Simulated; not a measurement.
## YP (WC-type structure)

Method: r²SCAN, scalar-relativistic; no spin polarisation; PAW, 500 eV, Γ-centred 10×10×10 mesh, 0.05 eV Gaussian smearing. The datasets are the program's generated set soft_2.

```yaml
crystal:
  lattice:
    - [3.91098, 0.00000, 0.00000]
    - [-1.95549, 3.38701, 0.00000]
    - [0.00000, 0.00000, 3.57184]
  atoms:
    - { symbol: Y, position: [0.00000, 0.00000, 0.00000] }
    - { symbol: P, position: [0.66667, 0.33333, 0.50000] }
```

The start was a prototype's sites filled with these elements. The Crystallography Open Database lists the compound in space group Fm-3m (rock salt), so this is a trial structure.

The cell above was scaled in volume, and shape and atoms were relaxed at each volume within its symmetry. Energies are counted from the cell above.

The cell is relaxed to zero pressure at this level.

```json
{"V (Å³/atom)": "22.71", "ΔE (meV/atom)": "9.9", "P (GPa)": "3.6"}
{"V (Å³/atom)": "23.18", "ΔE (meV/atom)": "2.2", "P (GPa)": "1.6"}
{"V (Å³/atom)": "23.66", "ΔE (meV/atom)": "0.0", "P (GPa)": "-0.1"}
{"V (Å³/atom)": "24.13", "ΔE (meV/atom)": "2.7", "P (GPa)": "-1.7"}
{"V (Å³/atom)": "24.60", "ΔE (meV/atom)": "9.8", "P (GPa)": "-3.1"}
{"V (Å³/atom)": "25.31", "ΔE (meV/atom)": "27.9", "P (GPa)": "-5.0"}
```

What do the points give for the equilibrium volume, the bulk modulus and its pressure derivative (third-order Birch–Murnaghan)?

V0 = 23.63 Å³/atom, B0 = 83 GPa, B0′ = 4.1.

B0·V0 = 83.4 GPa × 23.63 Å³ = 12.30 eV/atom sets the scale: near the minimum ΔE ≈ ½ B0 V0 x², with x = V/V0 − 1, and a pressure of 0.8 GPa squeezes the volume by about 1 %. At the ends of the curve: x = −3.9 % predicts 9.2 meV/atom and the run gives 9.9; x = +7.1 % predicts 31.3 meV/atom and the run gives 27.9. The curve is steeper than the parabola on the compressed side and flatter on the expanded side: the bulk modulus rises with pressure. The run is a metal.

Wall times with 2 atoms in the input, where recorded: r2SCAN fixed-volume relaxation (5 runs), 26 to 32 s each; r2SCAN single point, 31 s. They ran on 2 threads of Arm Neoverse V2. Launch command: `dft run input.yaml --threads 2 --pin off --max-ram 2662MiB --backend cpu --events-out ev --progress --plain --runs-dir out`. The times give a sense of scale, and aren't a controlled comparison. The hosts were shared with other jobs. The program was a development build.
